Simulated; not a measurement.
# What DFT gives for SrBr2

```
CELL_PARAMETERS angstrom
0.00000 3.66001 3.66001
3.66001 0.00000 3.66001
3.66001 3.66001 0.00000
ATOMIC_POSITIONS crystal
Sr 0.00000 0.00000 0.00000
Br 0.25000 0.25000 0.25000
Br 0.75000 0.75000 0.75000
```

Method: PBE, no spin polarisation; PAW, plane waves to 420 eV, 6×6×6 Γ-centred mesh, fermi-dirac occupations (width 0.1 eV), atoms fixed.

(1) Is the cell too large or too small?

(2) Which element gives electrons and which takes them?

(3) What is the band gap?

(4) Describe some of the short contacts.

(5) Is it stable against the elements?

Origin: a known structure type with other elements, at an estimated volume, so it need not be a known compound.

## Answers

(1) The pressure is 1.7 GPa (compression positive), so with the atoms held at these fractions the cell would first expand.

(2) Bader charges in e: Sr +1.57, Br -0.79. In the mean Sr gives up most and Br takes most.

(3) The gap is 4.30 eV, indirect (the least direct gap found is 4.48 eV).

(4) Sr–Br at 3.17 Å: least valence density 0.13 e/Å³ and ELF 0.10 there, a closed-shell (ionic or weak) contact. Br–Br at 3.66 Å: least valence density 0.07 e/Å³ and ELF 0.06 there, a closed-shell (ionic or weak) contact. Both are smooth PAW fields, read partly inside the augmentation spheres.

(5) -2.13 eV an atom against the elements' usual phases (free molecules for gases, crystals otherwise, with no correction for O₂ or N₂), so it is bound against them; other compounds may still compete. Relaxing would lower it.

The run behind this (3 atoms in its input) needed 12 s (wall time) on one thread (processor not recorded). The program was a development build.
